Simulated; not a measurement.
A single-point calculation on CdSe built on the 4H polytype prototype (a PAW code, r2SCAN0). The cell was relaxed beforehand with r2SCAN.

```yaml
crystal:
  lattice:
    - [4.3392846135, 0.0, 0.0]
    - [-2.1696423067, 3.7579307095, 0.0]
    - [0.0, 0.0, 14.1586988435]
  atoms:
    - { symbol: Cd, position: [0.0, 0.0, -0.0002015644] }
    - { symbol: Cd, position: [0.3333333333, 0.6666666667, 0.2499621344] }
    - { symbol: Cd, position: [0.0, 0.0, 0.4997984356] }
    - { symbol: Cd, position: [0.6666666667, 0.3333333333, 0.7499621344] }
    - { symbol: Se, position: [0.0, 0.0, 0.187499989] }
    - { symbol: Se, position: [0.3333333333, 0.6666666667, 0.4377394409] }
    - { symbol: Se, position: [0.0, 0.0, 0.687499989] }
    - { symbol: Se, position: [0.6666666667, 0.3333333333, 0.9377394409] }
kpoints:
  mp_grid: { grid: [6, 6, 2] }
  band_path:
    path:
      - [0.0, 0.0, 0.0]
      - [0.5, 0.0, 0.0]
      - [0.3333333333, 0.3333333333, 0.0]
      - [0.0, 0.0, 0.5]
      - [0.5, 0.0, 0.5]
      - [0.3333333333, 0.3333333333, 0.5]
    npoints: 1
hamiltonian:
  xc: r2scan0
scf:
  occupations: { method: fixed }
  n_extra_bands: 6
output:
  forces: true
  stress: true
  eigenvalues: true
  write_density: true
  write_potential: true
  elf: true
  volumetric_format: npy
```

Command: `dft run input.yaml --threads 4 --pin off --max-ram 7372MiB --backend cpu --events-out ev --progress --plain --runs-dir out`. It ended after 7.7 min on 4 threads of Intel(R) Xeon(R) Processor @ 2.70GHz, with other jobs on the host; peak host memory 6.1 GiB.

The job was stopped at its time limit. The log, abridged, up to there:
```
scf.n_extra_bands = 6 over 72 filled bands (N_el = 144.0): the run solves 78 bands
Functional definition: r2SCAN0
Crystal: 8 atoms, lattice volume = 230.882 Å³
Basis set: ecut = 500 eV, 5793 PW (Γ)
Bands: 78, of which v1, the nominal top of the filled ones, is band 72 counted from 1 (71 counted from 0)
Symmetry: 12 space group operations
Space group: P63mc (ITA 186)
k-points: 14 of 72
preconditioner: auto → none  [ℏωp=20.7 eV]
[warm-up without exact exchange]
SCF iter   1: HF=-54991.301329 eV  Δρ=5.03e-3  dr2=3.38e-2
SCF iter   2: HF=-54991.333441 eV  Δρ=2.49e-3  dr2=5.53e-3
SCF iter   3: HF=-54991.336825 eV  Δρ=7.70e-4  dr2=8.24e-4
SCF iter   4: HF=-54991.337119 eV  Δρ=9.65e-5  dr2=2.21e-5
SCF 1 stopped early in 4 iterations: F = -54991.337107 eV  dr2 = 2.21e-5
[exact exchange on]
SCF iter   1: HF=-54987.853202 eV  Δρ=3.42e-3  dr2=1.77e-2
SCF iter   2: HF=-54987.845230 eV  Δρ=1.08e-3  dr2=3.88e-3
SCF iter   3: HF=-54987.869071 eV  Δρ=7.69e-4  dr2=9.54e-4
SCF iter   4: HF=-54987.868945 eV  Δρ=1.34e-4  dr2=1.37e-4
SCF iter   5: HF=-54987.869655 eV  Δρ=1.58e-4  dr2=5.55e-5
SCF iter   6: HF=-54987.869642 eV  Δρ=2.30e-5  dr2=4.83e-6
SCF 2 stopped early in 6 iterations: F = -54987.869641 eV  dr2 = 4.83e-6
hybrid outer 1: dexx = +2.869e-2 eV, tail = 1.26e-4 eV
SCF iter   1: HF=-54987.870386 eV  Δρ=4.20e-5  dr2=1.98e-6
SCF iter   2: HF=-54987.870390 eV  Δρ=1.87e-5  dr2=7.74e-7
SCF iter   3: HF=-54987.870390 eV  Δρ=5.22e-6  dr2=3.47e-7
SCF iter   4: HF=-54987.870392 eV  Δρ=4.74e-6  dr2=9.22e-8
SCF iter   5: HF=-54987.870392 eV  Δρ=1.06e-6  dr2=1.23e-8
SCF iter   6: HF=-54987.870392 eV  Δρ=1.14e-6  dr2=5.97e-9
SCF iter   7: HF=-54987.870392 eV  Δρ=9.67e-8  dr2=4.49e-10
SCF 3 converged in 7 iterations: F = -54987.870392 eV  dr2 = 4.49e-10
hybrid outer 2: dexx = +2.917e-6 eV, tail = 1.02e-7 eV, Δε = 2.26e-3 eV, ΔF = 2.09e-3 eV/Å
SCF iter   1: HF=-54987.870393 eV  Δρ=1.23e-6  dr2=1.62e-9
SCF iter   2: HF=-54987.870393 eV  Δρ=3.25e-7  dr2=1.30e-10
SCF 4 converged in 2 iterations: F = -54987.870393 eV  dr2 = 1.30e-10
hybrid outer 3: dexx = +1.129e-9 eV, tail = 5.24e-10 eV, Δε = 1.01e-4 eV, ΔF = 1.16e-4 eV/Å
NSCF: frozen V_eff on 6 k-points
```

Task: Where did the run stand, and what was left?

Result: The exchange loop had converged; the run was solving the extra k points under the exchange operator.

Spin-unpolarised throughout. Whether this structure exists isn't addressed.

Spin-orbit coupling is left out.
